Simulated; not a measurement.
Equation of state of cobalt, diamond

Computed with DFT, RPBE, plane waves (420 eV) with PAW, scalar-relativistic. The PAW files were generated under PBE, with cores re-solved for the functional.

The cell is scaled uniformly from the relaxed one, with fractional coordinates and shape fixed. Energies are extrapolated to zero smearing, pressures are those at the given smearing. Magnetic state: spin not included. It is not the lowest magnetic state of this structure.

```csv
V (Å³/atom),E − E₀ (meV/atom),P (GPa)
13.526,97.6,20.41
14.141,38.2,11.99
14.756,7.7,5.31
15.371,0.1,0.00
15.986,10.8,-4.22
16.600,35.9,-7.57
17.215,72.4,-10.22
```

(1) Fit a third-order Birch-Murnaghan equation.

## Answers

(1) V₀ = 15.30 Å³/atom, B₀ = 121 GPa, B₀′ = 4.7.

Time and hardware: 7 timed runs behind this (RPBE equation of state; inputs of 2 atoms) took 0.93 to 1.6 s of wall time each (median 1.1 s), on 2 threads (processor not recorded). The program was a development build.
